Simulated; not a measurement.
# RbInP2O7: Field gradients at the nuclei

The cell is a refined structure from the COD whose atoms were relaxed with PBE, the cell held.

Space group P2_1/c (No. 14); a = 7.5523, b = 10.4201, c = 8.5026 Å, β = 105.43°.

| site | Wyckoff | site symmetry | x | y | z |
| --- | --- | --- | --- | --- | --- |
| Rb | 4e | 1 | 0.3151 | 0.1873 | 0.4502 |
| In | 4e | 1 | 0.7350 | 0.0984 | 0.2592 |
| P9 | 4e | 1 | 0.6349 | 0.0961 | 0.8263 |
| P13 | 4e | 1 | 0.9427 | 0.1384 | 0.6908 |
| O17 | 4e | 1 | 0.5162 | 0.9929 | 0.7189 |
| O21 | 4e | 1 | 0.8455 | 0.0694 | 0.8188 |
| O25 | 4e | 1 | 0.9569 | 0.2828 | 0.7290 |
| O29 | 4e | 1 | 0.5760 | 0.2292 | 0.7525 |
| O33 | 4e | 1 | 0.1396 | 0.0862 | 0.7332 |
| O37 | 4e | 1 | 0.8247 | 0.1014 | 0.5224 |
| O41 | 4e | 1 | 0.6356 | 0.0882 | 0.0030 |

One atom of each set is listed.

Computed with an electronic-structure code: DFT, PBE, plane waves and PAW, scalar-relativistic, 420 eV cutoff, Γ-centred 3×2×3 k-points, fixed occupations.

C_Q = eQV_zz/h, which is 24.18 MHz for Q = 1 b and V_zz = 10²¹ V/m²; η = (V_xx − V_yy)/V_zz.

Rb-85: I = 5/2, Q = 276.0 mb; ¹¹⁵In: I = 9/2, Q = 772.0 mb; 17O: I = 5/2, Q = -25.58 mb. Nuclear quadrupole moments: year-2017 set (Pyykkö).

(1) Which values are expected at the nuclei?

## Answers

(1) 

```
site  atoms                                                          first shell  V_xx, V_yy, V_zz (10²¹ V/m²)     η  C_Q (MHz)
  Rb      4                         10 O at 2.83–3.52 Å; also 2 O at 3.84–4.01 Å             1.67, 1.93, -3.61  0.07      -24.1
  In      4                                                   6 O at 2.11–2.17 Å             1.01, 1.61, -2.62  0.23      -48.9
  P9      4                                                   4 O at 1.50–1.63 Å            -2.05, -2.79, 4.84  0.15          –
 P13      4                                                   4 O at 1.52–1.63 Å            -2.09, -2.62, 4.71  0.11          –
 O17      4  1 P at 1.54 Å, 1 In at 2.17 Å, angle 130°; also 2 Rb at 2.86–3.13 Å            -2.94, -6.79, 9.73  0.40      -6.02
 O21      4                                            2 P at 1.63 Å, angle 125°           -2.74, -9.97, 12.72  0.57      -7.87
 O25      4       1 P at 1.54 Å, 1 In at 2.15 Å, angle 125°; also 1 Rb at 2.87 Å            -2.63, -7.04, 9.67  0.46      -5.98
 O29      4  1 P at 1.54 Å, 1 In at 2.15 Å, angle 130°; also 2 Rb at 2.83–3.04 Å            -2.45, -6.80, 9.25  0.47      -5.72
 O33      4  1 P at 1.53 Å, 1 In at 2.14 Å, angle 136°; also 2 Rb at 3.07–3.22 Å            -3.19, -6.75, 9.94  0.36      -6.15
 O37      4       1 P at 1.52 Å, 1 In at 2.16 Å, angle 157°; also 1 Rb at 3.22 Å           -4.85, -6.07, 10.93  0.11      -6.76
 O41      4       1 P at 1.50 Å, 1 In at 2.11 Å, angle 159°; also 1 Rb at 3.31 Å           -4.44, -6.69, 11.13  0.20      -6.88
```

At O25, O29, O33 and O37 V_zz points along the shorter of its two bonds, to P (within 12°) in each case. At O21 V_zz runs parallel to the line that joins its two neighbours (within 1°). At O41 V_zz points along the line of its two bonds (within 5°).

P has no stable isotope with a ground-state quadrupole moment in the table, so no C_Q is given.

Without spin–orbit coupling (the program notes it for In and Rb) the gradients can shift by some per cent, and by up to a factor of two, as the program warns.

The run behind this (44 atoms in its input) took 13 min (wall time) on 4 threads of Arm Neoverse V1, with a peak memory of 3.7 GiB. Command: `dft run input.yaml --threads 4 --pin off --max-ram 8192MiB --backend cpu --events-out ev --progress --plain --runs-dir out`. The host was shared with other jobs. The program was a development build.
